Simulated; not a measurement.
AlP (zincblende), relaxed with r2SCAN in a plane-wave code. Space group F-43m (No. 216), cubic; conventional cell a = 5.479 Å, 20.55 Å³ an atom. Al is surrounded by 4 P at 2.37 Å; P is surrounded by 4 Al at 2.37 Å.

The axes x, y and z are those of this cell:
```
Al P
1.0
     0.00000    2.73926    2.73926
     2.73926    0.00000    2.73926
     2.73926    2.73926    0.00000
Al P
1 1
Direct
  0.00000 0.00000 0.00000
  0.25000 0.25000 0.25000
```

Unstrained: PBE gives an indirect gap of 1.602 eV, from Γ to X; the least direct gap is 3.221 eV at Γ. r2SCAN gives an indirect gap of 1.927 eV, from Γ to X; the least direct gap is 3.908 eV at Γ. With HSE06 the valence top lies at Γ and the conduction bottom at X, 2.285 eV higher; the smallest vertical gap, at Γ, is 4.157 eV. Meshes: PBE 8×8×8, r2SCAN 8×8×8, HSE06 6×6×6. Strains are changes of length per length, and xy shears are angles. After each strain the atoms were relaxed again with r2SCAN within the symmetry that the strain leaves, so tilts or polar shifts that break it weren't tested; points keep the names that they have in the unstrained zone. Calculated for a static, non-magnetic cell.

(1) Estimate what epitaxial -0.5 % in the xy plane, free normal strain +0.49 % does to the gap.

(2) Apply uniaxial -0.5 % along x, other directions held. How far does the gap move, against the unstrained cell?

(3) Estimate what uniaxial -2.0 % along [111], other directions held does to the gap.

(4) One strain changed the r2SCAN stress by xx +0.03, yy +0.03, zz -0.02, xy +2.01 GPa (compression positive) and the gap by -0.175 eV (PBE), -0.184 eV (r2SCAN), -0.179 eV (HSE06). Which kind of strain was it, and roughly how large?

(5) For epitaxial -0.5 % in the plane normal to [111], how far does the free direction move, and what happens to the gap?

Results:

(1) PBE: the gap goes from 1.602 to 1.558 eV (-0.044 eV); the X points, equivalent before, split by 52 meV, and the conduction bottom lies at those like (0, 1/2, 1/2); with r2SCAN the top three valence levels at Γ, degenerate before, become 2+1 from the top over 51 meV. r2SCAN: the gap goes from 1.927 to 1.883 eV (-0.044 eV); the X points, equivalent before, split by 55 meV, and the conduction bottom lies at those like (0, 1/2, 1/2). HSE06: the gap goes from 2.285 to 2.241 eV (-0.044 eV); the X points, equivalent before, split by 54 meV, and the conduction bottom lies at those like (0, 1/2, 1/2). The r2SCAN energy rises by 0.5 meV an atom.

(2) PBE: the gap goes from 1.602 to 1.559 eV (-0.043 eV); the X points, equivalent before, split by 26 meV, and the conduction bottom lies at those like (0, 1/2, 1/2); with r2SCAN the top three valence levels at Γ, degenerate before, become 1+2 from the top over 25 meV. r2SCAN: the gap goes from 1.927 to 1.883 eV (-0.044 eV); the X points, equivalent before, split by 28 meV, and the conduction bottom lies at those like (0, 1/2, 1/2). HSE06: the gap goes from 2.285 to 2.241 eV (-0.044 eV); the X points, equivalent before, split by 27 meV, and the conduction bottom lies at those like (0, 1/2, 1/2). The r2SCAN energy rises by 0.2 meV an atom.

(3) PBE: the gap goes from 1.602 to 1.437 eV (-0.165 eV); with r2SCAN the top three valence levels at Γ, degenerate before, become 1+2 from the top over 177 meV. r2SCAN: the gap goes from 1.927 to 1.759 eV (-0.168 eV). HSE06: the gap goes from 2.285 to 2.117 eV (-0.168 eV). The r2SCAN energy rises by 4.7 meV an atom.

(4) Xy shear, engineering strain (angle) -3.0 %. The pattern of the stress gives the kind; the size needs the stiffness, so it is an estimate.

(5) The normal strain at zero normal stress is +0.25 %, 0.50 of the in-plane strain with the sign turned. PBE: the gap goes from 1.602 to 1.564 eV (-0.038 eV); with r2SCAN the top three valence levels at Γ, degenerate before, become 2+1 from the top over 66 meV. r2SCAN: the gap goes from 1.927 to 1.889 eV (-0.038 eV). HSE06: the gap goes from 2.285 to 2.248 eV (-0.037 eV).

The meshes of the hybrids are coarse, so their gaps aren't converged to the digits shown.

The splittings at Γ are without spin-orbit coupling, which regroups them where it is of like size or larger.

Wall times with 2 atoms in the input: PBE single point (6 runs), 2 to 4.2 s each; r2SCAN single point (6 runs), 3.8 to 7.5 s each; HSE06 single point (6 runs), 52 to 71 s each. They ran on 4 threads of AMD EPYC (Zen 3). Launch command: `dft run input.yaml --threads 4 --pin off --max-ram 4608MiB --backend cpu --events-out ev --progress --plain --runs-dir out`. This isn't a like-for-like benchmark. The hosts were shared, so the times are rough. The program was a development build.
